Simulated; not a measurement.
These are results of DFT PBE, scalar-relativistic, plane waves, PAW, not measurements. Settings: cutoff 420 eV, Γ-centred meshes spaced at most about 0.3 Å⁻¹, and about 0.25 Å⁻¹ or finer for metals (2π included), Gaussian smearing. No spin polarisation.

Each guess is relaxed in cell and atoms at zero pressure, on a coarse mesh first where it starts far from rest and then on a converged one. The steps can't lower the symmetry of the start, but it can rise. Energies are static (0 K, no zero-point motion).

Two unrelaxed guesses for HfZrGe4:

A.

```yaml
crystal:
  lattice:
    - [4.65439, 0.00000, 0.00000]
    - [0.00000, 4.65439, 0.00000]
    - [0.00000, 0.00000, 6.56331]
  atoms:
    - { symbol: Zr, position: [0.50000, 0.50000, 0.50000] }
    - { symbol: Hf, position: [0.00000, 0.00000, 0.00000] }
    - { symbol: Ge, position: [0.50000, 0.00000, 0.74904] }
    - { symbol: Ge, position: [0.00000, 0.50000, 0.25096] }
    - { symbol: Ge, position: [0.50000, 0.00000, 0.25096] }
    - { symbol: Ge, position: [0.00000, 0.50000, 0.74904] }
```

B.

```yaml
crystal:
  lattice:
    - [0.00000, 3.76533, 3.76533]
    - [3.76533, 0.00000, 3.76533]
    - [3.76533, 3.76533, 0.00000]
  atoms:
    - { symbol: Zr, position: [0.25000, 0.25000, 0.25000] }
    - { symbol: Hf, position: [0.00000, 0.00000, 0.00000] }
    - { symbol: Ge, position: [0.62495, 0.12516, 0.62495] }
    - { symbol: Ge, position: [0.62495, 0.62495, 0.62495] }
    - { symbol: Ge, position: [0.12516, 0.62495, 0.62495] }
    - { symbol: Ge, position: [0.62495, 0.62495, 0.12516] }
```

Question: Do they relax into the same structure? If not, which is lower?

Answer: No. A ends lower, by 57 meV/atom. A: P4/mmm at 23.7 Å³/atom → P4/mmm at 22.2 Å³/atom; B: F-43m at 17.8 Å³/atom → F-43m at 18.8 Å³/atom. Counting Ge atoms around Hf and Zr (those within 1.25 times the shortest such distance or 1.15 times the sum of covalent radii, 1.27 where that leaves under three), the end of A has Hf 8, Zr 8 and the end of B has Hf 12, Zr 12. End of A. Conventional cell: a = 4.913 Å, c = 5.524 Å. Zr has 8 Ge at 2.83 Å; around Hf lie 8 Ge at 2.81 Å; around Ge lie 2 Ge at 2.71–2.81 Å, 2 Hf at 2.81 Å, 2 Zr at 2.83 Å and 4 Ge at 3.47 Å. End of B. Conventional cell: a = 7.672 Å. Around Zr lie 12 Ge at 3.18 Å and 4 Hf at 3.32 Å; Hf has 12 Ge at 3.18 Å and 4 Zr at 3.32 Å; around Ge lie 6 Ge at 2.71–2.72 Å, 3 Hf at 3.18 Å and 3 Zr at 3.18 Å.

Ends held by symmetry can be saddle points. Neither end is the lowest form computed: that has space group P6/mmm (No. 191) and lies 39 meV/atom below the better end. These runs have no spin–orbit coupling, which can matter for Hf. Some structure types and database cells were kept out of the candidates from the start, so a known form may be missing.
